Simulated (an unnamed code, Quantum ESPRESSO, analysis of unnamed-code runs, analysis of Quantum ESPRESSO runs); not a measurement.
# Mn on the Ga site in GaP: charge-transition level against experiment (Quantum ESPRESSO), part 2 of 4

How near does this set-up come to the measured charge-transition level? Subject: Mn on the Ga site in GaP. Set-up: PBE, SSSP 1.3 efficiency PBE, 32-site cell, PBE lattice, k: the single point 1/4 1/4 1/4 then 2x2x2 shifted, start relaxed with the unnamed code. The model is a cell of 32 host atoms with 1 Ga taken out and 1 Mn put in. The level is the Fermi energy at which two charge states have equal formation energy, after a correction for the images of the charge. Other potentials or another program check that the number doesn't hang on one set of files.

Quantum ESPRESSO 7.5; PBE, SSSP 1.3 efficiency PBE, 32-site cell, PBE lattice, k: the single point 1/4 1/4 1/4 then 2x2x2 shifted, start relaxed with the unnamed code.

So far: The structure; Relaxation, charge 0.

## (3) Single point, charge 0

The relaxed structure is kept, and the final numbers are taken at the final level and k-points.

This step: Quantum ESPRESSO plane-wave DFT, PBE, SSSP 1.3 efficiency PBE potentials; single point of a defect supercell.

File pw.in:

```
&CONTROL
  calculation = 'scf'
  prefix = 'pwscf'
  outdir = './tmp'
  pseudo_dir = './pseudo'
  tprnfor = .true.
  disk_io = 'low'
/
&SYSTEM
  ibrav = 0
  nat = 32
  ntyp = 3
  ecutwfc = 70
  ecutrho = 780
  nbnd = 151
  occupations = 'smearing'
  smearing = 'fd'
  degauss = 0.00073499
  nspin = 2
  starting_magnetization(1) = 0.0385
  starting_magnetization(2) = 0.0333
  starting_magnetization(3) = 0.1
  tot_magnetization = 4
  nosym = .true.
/
&ELECTRONS
  conv_thr = 3d-08
  electron_maxstep = 100
  mixing_beta = 0.3
/
ATOMIC_SPECIES
Ga    69.7230 Ga.pbe-dn-kjpaw_psl.1.0.0.UPF
Mn    54.9380 mn_pbe_v1.5.uspp.F.UPF
P     30.9738 P.pbe-n-rrkjus_psl.1.0.0.UPF
CELL_PARAMETERS angstrom
  -5.5029146195    5.5029146195   -5.5029146195
   5.5029146195    5.5029146195    5.5029146195
   5.5029146195   -5.5029146195   -5.5029146195
ATOMIC_POSITIONS crystal
Ga     0.0008000214    0.0042698905    0.0036407015
Ga     0.0008164311    0.2535983856    0.7539555483
Ga    -0.0002174041    0.4968268158    0.4951833946
Ga    -0.0002150302    0.7452858590    0.2466475360
[... 2 atom lines left out ...]
Mn     0.2494182576    0.4996878949    0.2494654572
[... 1 atom line left out ...]
Ga     0.4989066963   -0.0052430512    0.4960884104
Ga     0.4979845030    0.2527602529    0.2521813705
Ga     0.4977655386    0.5021313624    0.0024947726
Ga     0.4989156628    0.7461888858    0.7447699844
[... 6 atom lines left out ...]
P     -0.0027764637    0.4910246807    0.2409805404
[... 2 atom lines left out ...]
P      0.2495051105    0.2560434740    0.2579416887
P      0.2493305674    0.5078691490    0.0055990004
[... 4 atom lines left out ...]
P      0.5016070441    0.7430971888    0.4931546543
[... 3 atom lines left out ...]
P      0.7515525098    0.7501550543    0.2503784070
K_POINTS automatic
2 2 2 1 1 1
```

File pp_potential.in:

```
&INPUTPP
  prefix = 'pwscf'
  outdir = './tmp'
  filplot = 'potential.dat'
  plot_num = 11
/
&PLOT
  nfile = 1
  filepp(1) = 'potential.dat'
  iflag = 3
  output_format = 6
  fileout = 'potential.cube'
/
```

Run with:

```sh
$ OMP_NUM_THREADS=1 mpirun -n 8 pw.x -nk 2 -in pw.in > pw.out
$ OMP_NUM_THREADS=1 mpirun -n 8 pp.x -in pp_potential.in > pp_potential.out
```

Log:

```text
[banner, memory and clock lines left out]
          URL

     file Ga.pbe-dn-kjpaw_psl.1.0.0.UPF: wavefunction(s)  4S renormalized

     one sub-group per band group will be used

     bravais-lattice index     =            0
     lattice parameter (alat)  =      18.0116  a.u.
     unit-cell volume          =    4498.1602 (a.u.)^3
     number of atoms/cell      =           32
     number of atomic types    =            3
     number of electrons       =       290.00 (up: 147.00, down: 143.00)
     number of Kohn-Sham states=          151
     kinetic-energy cutoff     =      70.0000  Ry
     charge density cutoff     =     780.0000  Ry
     scf convergence threshold =      3.0E-08
     mixing beta               =       0.3000
     number of iterations used =            8  plain     mixing
     Exchange-correlation= PBE
                           (   1   4   3   4   0   0   0)

     celldm(1)=  18.011599  celldm(2)=   0.000000  celldm(3)=   0.000000
     celldm(4)=   0.000000  celldm(5)=   0.000000  celldm(6)=   0.000000

     crystal axes: (cart. coord. in units of alat)
               a(1) = (  -0.577350   0.577350  -0.577350 )
               a(2) = (   0.577350   0.577350   0.577350 )
               a(3) = (   0.577350  -0.577350  -0.577350 )

     reciprocal axes: (cart. coord. in units 2 pi/alat)
               b(1) = (  0.000000  0.866025 -0.866025 )
               b(2) = (  0.866025  0.866025 -0.000000 )
               b(3) = (  0.866025  0.000000 -0.866025 )

     PseudoPot. # 1 for Ga read from file:
     Ga.pbe-dn-kjpaw_psl.1.0.0.UPF
     Pseudo is Projector augmented-wave + core cor, Zval = 13.0
     Generated using "atomic" code by A. Dal Corso  v.5.1
     Shape of augmentation charge: PSQ
     Using radial grid of 1205 points,  6 beta functions with:
                l(1) =   0
                l(2) =   0
                l(3) =   1
                l(4) =   1
                l(5) =   2
                l(6) =   2
     Q(r) pseudized with 0 coefficients

     PseudoPot. # 2 for Mn read from file:
     mn_pbe_v1.5.uspp.F.UPF
     Pseudo is Ultrasoft + core correction, Zval = 15.0
     Generated by new atomic code, or converted to UPF format
     Using radial grid of  859 points,  6 beta functions with:
                l(1) =   0
                l(2) =   0
                l(3) =   1
                l(4) =   1
[...]
Q(r) pseudized with  8 coefficients,  rinner =    0.950   0.950   0.950
                                                       0.950   0.950

     PseudoPot. # 3 for P  read from file:
     P.pbe-n-rrkjus_psl.1.0.0.UPF
     Pseudo is Ultrasoft + core correction, Zval =  5.0
     Generated using "atomic" code by A. Dal Corso  v.5.1
     Using radial grid of 1147 points,  6 beta functions with:
[...]
l(2) =   0
                l(3) =   1
                l(4) =   1
                l(5) =   2
                l(6) =   2
     Q(r) pseudized with 0 coefficients

     atomic species   valence    mass     pseudopotential
     Ga               13.00    69.72300     Ga( 1.00)
     Mn               15.00    54.93800     Mn( 1.00)
     P                 5.00    30.97380     P ( 1.00)

     Starting magnetic structure
     atomic species   magnetization
     Ga              0.038
     Mn              0.033
     P               0.100

     No symmetry found

   Cartesian axes

     site n.     atom                  positions (alat units)
         1        Ga     tau(   1) = (   0.0041053   0.0008252  -0.0000986  )
         2        Ga     tau(   2) = (   0.5812402  -0.2884100  -0.2893527  )
         3        Ga     tau(   3) = (   0.5728629   0.0008233   0.0010743  )
         4        Ga     tau(   4) = (   0.5728172   0.2877648   0.2880131  )
         5        Ga     tau(   5) = (   0.2883330  -0.2889095  -0.5769819  )
         6        Ga     tau(   6) = (   0.2877083  -0.0041946  -0.2922946  )
         7        Mn     tau(   7) = (   0.2885222   0.2884677   0.0004643  )
         8        Ga     tau(   8) = (   0.2875978   0.5810922   0.2931044  )
         9        Ga     tau(   9) = (  -0.0046542  -0.0013999  -0.5774878  )
        10        Ga     tau(  10) = (   0.0040167   0.2878457  -0.2871773  )
        11        Ga     tau(  11) = (   0.0039610   0.5758504   0.0010803  )
        12        Ga     tau(  12) = (   0.5727564   0.2888683  -0.2872299  )
        13        Ga     tau(  13) = (  -0.2889193   0.2884260  -0.5770731  )
        14        Ga     tau(  14) = (  -0.2882281   0.5730323  -0.2842487  )
        15        Ga     tau(  15) = (   0.2884066   0.2884567  -0.5770482  )
        16        Ga     tau(  16) = (   0.2890709   0.5811434  -0.2922858  )
        17        P      tau(  17) = (   0.4357394  -0.4308848  -0.4350699  )
        18        P      tau(  18) = (   0.4330231  -0.1456357  -0.1454619  )
        19        P      tau(  19) = (   0.4242264   0.1427601   0.1459660  )
        20        P      tau(  20) = (   0.4330299   0.4343138   0.4344945  )
        21        P      tau(  21) = (   0.1409707  -0.1469796  -0.4349741  )
        22        P      tau(  22) = (   0.1526976   0.1429559  -0.1451478  )
        23        P      tau(  23) = (   0.1524999   0.4339369   0.1460347  )
[...]
iteration # 27     ecut=    70.00 Ry     beta= 0.30
     Davidson diagonalization with overlap
     ethr =  4.02E-10,  avg # of iterations = 10.9

     total energy              =   -4605.72434173 Ry
     estimated scf accuracy    <       0.00000036 Ry

     total magnetization       =     4.00 Bohr mag/cell
     absolute magnetization    =     4.45 Bohr mag/cell

     iteration # 28     ecut=    70.00 Ry     beta= 0.30
     Davidson diagonalization with overlap
     ethr =  1.26E-10,  avg # of iterations =  7.8

     total energy              =   -4605.72434200 Ry
     estimated scf accuracy    <       0.00000011 Ry

     total magnetization       =     4.00 Bohr mag/cell
     absolute magnetization    =     4.45 Bohr mag/cell

     iteration # 29     ecut=    70.00 Ry     beta= 0.30
     Davidson diagonalization with overlap
     ethr =  3.78E-11,  avg # of iterations =  7.9

     Magnetic moment per site  (integrated on atomic sphere of radius R)
     atom   1 (R=0.102)  charge= 10.8754  magn=  0.0066
     atom   2 (R=0.102)  charge= 10.8758  magn=  0.0066
     atom   3 (R=0.102)  charge= 10.8760  magn=  0.0066
     atom   4 (R=0.102)  charge= 10.8757  magn=  0.0065
     atom   5 (R=0.102)  charge= 10.8902  magn=  0.0038
     atom   6 (R=0.102)  charge= 10.8849  magn=  0.0079
     atom   7 (R=0.102)  charge= 12.8961  magn=  3.3334
     atom   8 (R=0.102)  charge= 10.8849  magn=  0.0078
     atom   9 (R=0.102)  charge= 10.8754  magn=  0.0065
     atom  10 (R=0.102)  charge= 10.8756  magn=  0.0066
[...]
atom  28 (R=0.102)  charge=  2.8270  magn= -0.0257
     atom  29 (R=0.102)  charge=  2.8171  magn= -0.0006
     atom  30 (R=0.102)  charge=  2.8169  magn= -0.0007
     atom  31 (R=0.102)  charge=  2.8173  magn= -0.0006
     atom  32 (R=0.102)  charge=  2.8172  magn= -0.0006

     End of self-consistent calculation

 ------ SPIN UP ------------

          k = 0.4330 0.4330-0.4330 ( 44584 PWs)   bands (ev):

   -74.2905 -43.0269 -43.0257 -43.0186  -7.8311  -7.8302  -7.8299  -7.8295
    -7.8282  -7.8275  -7.8273  -7.8271  -7.8260  -7.8077  -7.8059  -7.8057
    -7.7830  -7.7750  -7.7721  -7.7720  -7.7334  -7.7322  -7.7320  -7.7319
    -7.7307  -7.7263  -7.7262  -7.7261  -7.7136  -7.7130  -7.7129  -7.7125
    -7.7122  -7.7121  -7.7090  -7.7088  -7.7075  -7.7064  -7.7058  -7.7058
    -7.7054  -7.7020  -7.7018  -7.7015  -7.6987  -7.6980  -7.6971  -7.6968
    -7.6943  -7.6739  -7.6736  -7.6714  -7.6711  -7.6708  -7.6692  -7.6686
    -7.6683  -7.6678  -7.6666  -7.6655  -7.6606  -7.6580  -7.6578  -7.6568
    -7.6565  -7.6556  -7.6539  -7.6495  -7.6493  -7.6455  -7.6439  -7.6417
    -7.6415  -7.6408  -7.6390  -7.6387  -7.6376  -7.6369  -7.6329  -4.7832
[...]
6.2111   6.8799   6.8813   7.0685   8.8327   8.8522   8.9597

          k = 0.0000 0.4330 0.0000 ( 44464 PWs)   bands (ev):

[...]
5.9586   6.4509   6.7174   6.9314   8.5536   9.3089   9.3108

          k = 0.0000 0.0000-0.4330 ( 44464 PWs)   bands (ev):

[...]
5.9588   6.4497   6.7185   6.9313   8.5535   9.3085   9.3111

          k =-0.4330 0.0000 0.0000 ( 44464 PWs)   bands (ev):

[...]
5.9430   6.6393   6.7372   6.7387   8.5771   9.3343   9.3348

 ------ SPIN DOWN ----------

          k = 0.4330 0.4330-0.4330 ( 44584 PWs)   bands (ev):

[...]
7.7873   8.3313   8.3317   8.3474   8.8567   8.8573   8.8842

          k = 0.0000 0.4330 0.0000 ( 44464 PWs)   bands (ev):

[...]
7.9398   8.0691   8.2457   8.2825   8.7246   9.3368   9.3371

          k = 0.0000 0.0000-0.4330 ( 44464 PWs)   bands (ev):

[...]
7.9402   8.0697   8.2454   8.2818   8.7249   9.3370   9.3373

          k =-0.4330 0.0000 0.0000 ( 44464 PWs)   bands (ev):

[...]
1.0635   1.7414   2.4398   2.4399   2.4720   3.0262   3.0329   3.1155
     3.1158   3.3477   3.6825   3.8279   3.8371   3.8373   4.4067   4.4069
     4.4407   4.4555   4.4586   4.4589   4.5158   4.5499   4.5502   4.5582
     4.5606   4.6683   4.6691   4.7632   5.2992   5.3643   5.4760   5.5073
     5.5077   5.6042   5.6219   5.6228   5.6739   6.0624   6.0628   7.8071
     7.9167   8.0454   8.2894   8.2904   8.7143   9.3554   9.3559

     the spin up/dw Fermi energies are     6.8803    6.8357 ev

!    total energy              =   -4605.72434210 Ry
     estimated scf accuracy    <       0.00000002 Ry
     smearing contrib. (-TS)   =      -0.00026805 Ry
     internal energy E=F+TS    =   -4605.72407405 Ry

     The total energy is F=E-TS. E is the sum of the following terms:
     one-electron contribution =   -1902.50556736 Ry
     hartree contribution      =    1189.80242003 Ry
     xc contribution           =    -669.49673457 Ry
     ewald contribution        =   -1553.81718998 Ry
     one-center paw contrib.   =   -1669.70700216 Ry

     total magnetization       =     4.00 Bohr mag/cell
     absolute magnetization    =     4.45 Bohr mag/cell

     convergence has been achieved in  29 iterations

     Forces acting on atoms (cartesian axes, Ry/au):

     atom    1 type  1   force =    -0.00029583   -0.00022672   -0.00056240
     atom    2 type  1   force =    -0.00016223    0.00045204    0.00026381
     atom    3 type  1   force =     0.00022411   -0.00032351    0.00028429
     atom    4 type  1   force =     0.00024452   -0.00044844    0.00023453
     atom    5 type  1   force =     0.00007279    0.00000928    0.00009565
     atom    6 type  1   force =     0.00216470   -0.00052544   -0.00047567
     atom    7 type  2   force =    -0.00014910   -0.00004359    0.00003092
     atom    8 type  1   force =     0.00230128    0.00045110    0.00040806
     atom    9 type  1   force =     0.00030327    0.00026496   -0.00055904
     atom   10 type  1   force =    -0.00029083   -0.00053385   -0.00033334
[...]
atom   28 type  3   force =     0.00525849   -0.00081226    0.00105775
     atom   29 type  3   force =    -0.00007823    0.00042497    0.00076154
     atom   30 type  3   force =    -0.00005104   -0.00076356   -0.00024154
     atom   31 type  3   force =    -0.00006684    0.00074670    0.00034239
     atom   32 type  3   force =     0.00012646   -0.00020979   -0.00091239

     Total force =     0.012278     Total SCF correction =     0.000176
```

Hardware: 8 MPI ranks of Arm Neoverse V1, shared host.

Numbers from this step:

```yaml
total_moment: 4.000 μB
integral_of_the_absolute_spin_density: 4.452 μB
```

[end of part 2 of 4]

[Logs are printed without paths, hosts, clocks, repeated set-up lines and the standing remarks that a program may print on its own settings, such as how far it seeks lower states.]

[Hosts, paths, dates, database ids (printed as entryN), source tags and the programs' standing remarks are cut or masked in the printed files.]

[For some hosts the program warned that the k-mesh of the response run may be too coarse for force constants and the static dielectric constant; such warnings are not shown here.]
